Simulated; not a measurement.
Structure: Al₄Sb₃P as one 8-atom ordering (P3m1) on the wurtzite lattice, at its r2SCAN minimum. Space group P3m1 (No. 156), trigonal; conventional cell a = 4.233 Å, c = 13.964 Å, 27.09 Å³ an atom. P is surrounded by 4 Al at 2.39–2.53 Å; Sb is surrounded by 4 Al at 2.63–2.67 Å; Sb is surrounded by 4 Al at 2.63–2.68 Å; Al is surrounded by 1 P at 2.39 Å and 3 Sb at 2.63 Å; Al is surrounded by 4 Sb at 2.63–2.67 Å; Al is surrounded by 3 P at 2.53 Å and 1 Sb at 2.68 Å.

```
CELL_PARAMETERS angstrom
4.23300 0.00000 0.00000
-2.11650 3.66588 0.00000
0.00000 0.00000 13.96412
ATOMIC_POSITIONS crystal
P 0.66667 0.33333 0.00042
Sb 0.66667 0.33333 0.49912
Sb 0.33333 0.66667 0.75902
Sb 0.33333 0.66667 0.23888
Al 0.66667 0.33333 0.82940
Al 0.66667 0.33333 0.30789
Al 0.33333 0.66667 0.56800
Al 0.33333 0.66667 0.04728
```

4 runs of the program on this cell differ in the functional (and in the settings that go with it). Levels are in eV from each run's valence top; v1 is the last filled band, c1 the first empty one.

Run A, mean stress -0.2 GPa (compression positive):
```
point     v5     v3     v1    c1    c2    c3
    Γ  -0.60  -0.48   0.00  0.79  2.38  2.80
    M  -2.31  -2.10  -1.20  1.34  1.84  1.91
    K  -3.28  -2.89  -1.66  2.07  2.43  2.54
```

Run B, mean stress -0.3 GPa (compression positive):
```
point     v5     v3     v1    c1    c2    c3
    Γ  -0.60  -0.49   0.00  1.42  3.01  3.44
    M  -2.35  -2.13  -1.22  1.98  2.48  2.54
    K  -3.36  -2.96  -1.68  2.71  3.07  3.19
```

Run C, mean stress +1.2 GPa (compression positive):
```
point     v5     v3     v1    c1    c2    c3
    Γ  -0.55  -0.44   0.00  0.20  1.68  2.03
    M  -2.15  -1.95  -1.09  0.78  1.27  1.33
    K  -2.99  -2.65  -1.53  1.54  1.79  1.90
```

Run D, mean stress 0.0 GPa (compression positive):
```
point     v5     v3     v1    c1    c2    c3
    Γ  -0.58  -0.46   0.00  0.58  2.15  2.56
    M  -2.22  -2.03  -1.14  1.05  1.58  1.65
    K  -3.11  -2.75  -1.61  1.76  2.15  2.26
```

Question: Match the runs to PBE, r2SCAN, HSE06, PBE0.

Answer: A is HSE06, B is PBE0, C is PBE, D is r2SCAN. In order of the gap: PBE 0.20, r2SCAN 0.58, HSE06 0.79, PBE0 1.42 eV.

Note: simulated data, non-magnetic, for a generated structure that need not be the stable one.

Spin-orbit coupling is left out, which matters wherever the heavy atoms make up the band edges.

The program warns that its thresholds are loose for a hybrid's stress.

The meshes of the hybrids are coarse, so their gaps aren't converged to the digits shown.

Wall time of the runs with 8 atoms in the input: PBE band structure, 17 s; PBE relaxation, 20 s; r2SCAN single point, 20 s; r2SCAN relaxation, 40 s; HSE06 single point, 3.4 min; PBE0 single point, 3.6 min. They ran on 4 threads of Arm Neoverse V1. Launch command: `dft run input.yaml --threads 4 --pin off --max-ram 6451MiB --backend cpu --events-out ev --progress --plain --runs-dir out`. Each time covers all that its run computed. The hosts were shared, so the times are rough. The program was a development build.
